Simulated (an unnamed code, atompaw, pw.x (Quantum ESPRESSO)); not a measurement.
## From atom to crystal: PAW (atompaw) potential for hydrogen

hydrogen, PAW, made with atompaw 4.2.0.5 (PBE, scalar-relativistic). Core none, reference 1s1. Waves: 1s (bound): rc 1.50 bohr; 1s channel at 0.45 Ry: rc 1.50 bohr; 2p channel at 0.25 Ry: rc 1.30 bohr. Local part: troulliermartins scheme with l = 2 at 0.5 Ry, radius 1.15 bohr. Core correction: none. Augmentation charge: gaussian compensation charge, radius 1.45 bohr; PAW radius 1.50 bohr; waves and projectors: custom rrkj gramschmidtortho.

Atomic tests: cutoffs needed: 15 Ry and 18 Ry (the cutoffs (Ry, on a coarse ladder) from which the occupation-weighted sum of valence levels, in a spherical-Bessel basis at the reference potential, stays within 10 and 1 mRy of its value at 400 Ry); ghost test: no extra level below or beside the all-electron valence levels (s, p, d, f tested) (spherical-Bessel basis up to 400 Ry, 20 bohr box); lowest eigenvalue of the overlap operator: 0.67 (p channel).

Crystal test: bcc H in pw.x 7.5, no spin, 18³ k-points, Fermi–Dirac smearing 0.01 Ry, cutoffs 40/400 Ry. The lattice is a test structure that the element need not adopt, and mesh and smearing are coarse.

pw.x input:

```
&control
  calculation='scf', prefix='x', pseudo_dir='./', outdir='./tmp', tstress=.true., disk_io='low'
/
&system
  ibrav=0, nat=1, ntyp=1, ecutwfc=40, ecutrho=400, nbnd=7,
  occupations='smearing', smearing='fd', degauss=0.01
/
&electrons
  conv_thr=1e-09, mixing_beta=0.4, electron_maxstep=70
/
ATOMIC_SPECIES
H 1.0 H.UPF
CELL_PARAMETERS angstrom
  -0.91187954 0.91187954 0.91187954
  0.91187954 -0.91187954 0.91187954
  0.91187954 0.91187954 -0.91187954
ATOMIC_POSITIONS crystal
H 0.0000 0.0000 0.0000
K_POINTS automatic
18 18 18 0 0 0
```

```bash
pw.x < H.scf.in > H.scf.out
```

**Question.** How does the run end?

**Answer.** It converges; the pressure is -2.59 GPa against -2.27 GPa from all-electron LAPW.  The log shows:

```
Message from routine setup:
     using ibrav=0 with symmetry is DISCOURAGED, use correct ibrav instead
     lattice parameter (alat)  =       2.9847  a.u.
     unit-cell volume          =      20.4677 (a.u.)^3
     number of electrons       =         1.00
     number of Kohn-Sham states=            7
     kinetic-energy cutoff     =      40.0000  Ry
     charge density cutoff     =     400.0000  Ry
     scf convergence threshold =      1.0E-09
     Exchange-correlation= SLA PW PBX PBC
     number of k points=   195  Fermi-Dirac smearing, width (Ry)=  0.0100
     iteration #  1     ecut=    40.00 Ry     beta= 0.40
     total energy              =      -1.07569549 Ry
     estimated scf accuracy    <       0.00000102 Ry
     iteration #  2     ecut=    40.00 Ry     beta= 0.40
     total energy              =      -1.07560579 Ry
     estimated scf accuracy    <       0.00000059 Ry
     iteration #  3     ecut=    40.00 Ry     beta= 0.40
     total energy              =      -1.07560110 Ry
     estimated scf accuracy    <       0.00000010 Ry
     iteration #  4     ecut=    40.00 Ry     beta= 0.40
     total energy              =      -1.07560107 Ry
     estimated scf accuracy    <       0.00000002 Ry
     iteration #  5     ecut=    40.00 Ry     beta= 0.40
     the Fermi energy is     3.5879 ev
!    total energy              =      -1.07560107 Ry
     estimated scf accuracy    <          1.3E-12 Ry
     smearing contrib. (-TS)   =      -0.00045136 Ry
     convergence has been achieved in   5 iterations
          total   stress  (Ry/bohr**3)                   (kbar)     P=      -25.89
```

Time and hardware: one of the runs behind this, made with atompaw, took 0.28 s on one thread of Intel Xeon Platinum 8559C. Launch command: `atompaw < H.input > H.log`. The machine was shared with other jobs, which can slow a run.
